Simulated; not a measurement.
Theory: DFT PBE, scalar-relativistic, plane waves, PAW. All cells share a 420 eV cutoff and Γ-centred k meshes spaced at most about 0.3 Å⁻¹ (about 0.25 or finer for metals, 2π included). No spin polarisation.

Each guess is relaxed in cell and atoms at zero pressure, on a coarse mesh first where it starts far from rest and then on a converged one. The steps can't lower the symmetry of the start, but it can rise. Energies are static (0 K, no zero-point motion).

Two unrelaxed guesses for CdSb3O:

A.

```yaml
crystal:
  lattice:
    - [4.63929, 0.00000, 0.00000]
    - [0.00000, 4.63929, 0.00000]
    - [0.00000, 0.00000, 4.63929]
  atoms:
    - { symbol: Cd, position: [0.00000, 0.00000, 0.00000] }
    - { symbol: Sb, position: [0.50000, 0.00000, 0.00000] }
    - { symbol: Sb, position: [0.00000, 0.00000, 0.50000] }
    - { symbol: Sb, position: [0.00000, 0.50000, 0.00000] }
    - { symbol: O, position: [0.50000, 0.50000, 0.50000] }
```

B.

```yaml
crystal:
  lattice:
    - [2.20068, 1.27056, 4.47557]
    - [-2.20068, 1.27056, 4.47557]
    - [0.00000, -2.54113, 4.47557]
  atoms:
    - { symbol: Cd, position: [0.00000, 0.00000, 0.00000] }
    - { symbol: Sb, position: [0.50000, 0.50000, 0.00000] }
    - { symbol: Sb, position: [0.00000, 0.50000, 0.50000] }
    - { symbol: Sb, position: [0.50000, 0.00000, 0.50000] }
    - { symbol: O, position: [0.50000, 0.50000, 0.50000] }
```

**Question.** Which guess leads to the lower structure, and by how much?

**Answer.** B ends lower, by 1.24 eV/atom. A: Pm-3m at 20.0 Å³/atom → Pm-3m (antiperovskite type) at 32.8 Å³/atom; B: R-3m at 15.0 Å³/atom → R-3m at 23.4 Å³/atom. Counting Cd or Sb atoms around O (for each partner element, those within 1.25 times its shortest distance or 1.15 times the sum of covalent radii, where it is the nearest in units of that sum or under 1.3; the shortest distance is added where it is long for a bond), the end of A has O 12 from 3.9 Å and the end of B has O 6 from 2.5 Å. End of A. Conventional cell: a = 5.473 Å. Cd is surrounded by 6 Sb at 2.74 Å; Sb is surrounded by 2 Cd at 2.74 Å, 4 O at 3.87 Å and 8 Sb at 3.87 Å; around O lie 12 Sb at 3.87 Å (long contacts). End of B. Conventional cell: a = 6.525 Å, c = 9.534 Å. Around Cd lie 6 Sb at 3.26 Å and 6 Sb at 3.69 Å; Sb is surrounded by 2 O at 2.46 Å, 4 Sb at 3.26 Å, 2 Cd at 3.26 Å, 4 Sb at 3.69 Å and 2 Cd at 3.69 Å; O has 6 Sb at 2.46 Å.

Ends held by symmetry can be saddle points. Neither end is the lowest form computed: that has space group P4/mmm (No. 123) and lies 40 meV/atom below the better end. Even the lowest of the cells shown lies +0.03 eV/atom against the elements. Spin–orbit coupling, which can matter for Sb, is left out. Some candidate types were left out of the draw beforehand, so a known form may be missing.
